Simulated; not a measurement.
## Equation of state of aluminium, bcc

All numbers below come from DFT, BLYP, plane waves (420 eV) with PAW, scalar-relativistic. The PAW files were generated under PBE, with cores re-solved for the functional.

The cell is scaled uniformly from the relaxed one, with fractional coordinates and shape fixed. Energies are extrapolated to zero smearing, pressures are those at the given smearing. Magnetic state: spin not included.

| V (Å³/atom) | E − E₀ (meV/atom) | P (GPa) |
| --- | --- | --- |
| 16.007 | 48.0 | 8.13 |
| 16.734 | 19.3 | 4.74 |
| 17.462 | 4.2 | 2.07 |
| 18.189 | 0.0 | -0.04 |
| 18.917 | 4.3 | -1.71 |
| 19.645 | 15.3 | -3.02 |
| 20.372 | 31.7 | -4.06 |

(1) Fit a third-order Birch-Murnaghan equation.

Answers

(1) V₀ = 18.16 Å³/atom, B₀ = 47 GPa, B₀′ = 4.8.

Timing: 7 timed runs behind this (BLYP equation of state) took 0.7 to 1.4 s of wall time each (median 0.9 s), on 2 threads of Arm Neoverse V1. The hosts were shared, and the program was a development build.
